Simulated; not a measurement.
## CsPH₂O₄ — core-level photoemission

Cell: an entry of the Crystallography Open Database (COD) whose atoms were relaxed with PBE, the cell held, repeated to a supercell; a hole's nearest image is 7.9 Å away.

Space group P2_1 (No. 4); a = 4.8830, b = 6.3720, c = 7.9060 Å, β = 107.73°.

| site | Wyckoff | site symmetry | x | y | z |
| --- | --- | --- | --- | --- | --- |
| Cs1 | 2a | 1 | 0.9761 | 0.7552 | 0.7363 |
| H5 | 2a | 1 | 0.8284 | 0.2480 | 0.6409 |
| H9 | 2a | 1 | 0.5136 | 0.4897 | 0.9736 |
| P13 | 2a | 1 | 0.4727 | 0.2426 | 0.7601 |
| O17 | 2a | 1 | 0.1498 | 0.2498 | 0.6754 |
| O21 | 2a | 1 | 0.6095 | 0.2497 | 0.6015 |
| O25 | 2a | 1 | 0.5872 | 0.0516 | 0.8777 |
| O29 | 2a | 1 | 0.5888 | 0.4537 | 0.8664 |

One atom of each set is listed; the run and its k-mesh use a cell of 32 atoms with edges of 10.15, 7.93, 8.03 Å.

Level of theory: DFT, PBE, plane waves and PAW, scalar-relativistic, 420 eV cutoff, Γ-centred 3×3×3 k-points, fixed occupations.

Each value is a total-energy difference between the cell with one core hole and the ground state (ΔSCF), counted from the top of the valence band. The cell with the hole is spin-polarised, as the shell with the hole is left with one unpaired spin. The periodic images are corrected with the calculated ε∞ = 2.46, 2.37, 2.40.

Question: Give the Cs 3d, P 2p, O 1s lines of each distinct site.

Answer: 

```tsv
line	atom	first shell	E_B (eV)	shift from the lowest of its kind (eV)	j = l + ½ / j = l − ½ (eV)
Cs 3d	1	13 O at 3.08–3.81 Å	722.6	–	717.1 / 731.0
P 2p	13	4 O at 1.51–1.60 Å	131.3	–	131.0 / 131.9
O 1s	17	1 P at 1.51 Å; also 1 H at 1.51 Å, 2 Cs at 3.12–3.34 Å	528.5	0.00	–
O 1s	21	1 H at 1.02 Å, 1 P at 1.59 Å, angle 114°; also 1 Cs at 3.26 Å	529.7	1.24	–
O 1s	25	1 P at 1.53 Å; also 1 H at 1.46 Å, 1 Cs at 3.12 Å	528.5	0.00	–
O 1s	29	1 H at 1.05 Å, 1 P at 1.60 Å, angle 117°; also 1 Cs at 3.08 Å	529.6	1.11	–
```

For p, d and f shells E_B is the weighted mean of the two lines, whose splitting comes from the free atom's Dirac orbitals.

The program doubts some values: the hole's higher moments are large; the potential far from the hole hasn't levelled off; the cell is too small to check the potential alignment. Shifts between sites are good to a few tenths of an eV; absolute PBE values can be off by an eV or more, and the 3d and 4f lines of heavy atoms by several eV. Multiplets, satellites and widths aren't calculated.

The run behind this (32 atoms in its input) took 21 min of wall time on one thread of Intel Xeon Platinum 8375C (Ice Lake), with a peak memory of 1.7 GiB. Launch command: `dft run input.yaml --threads 1 --pin off --max-ram 3072MiB --backend cpu --events-out ev --progress --plain --runs-dir out`. The host was shared, and the program was a development build.
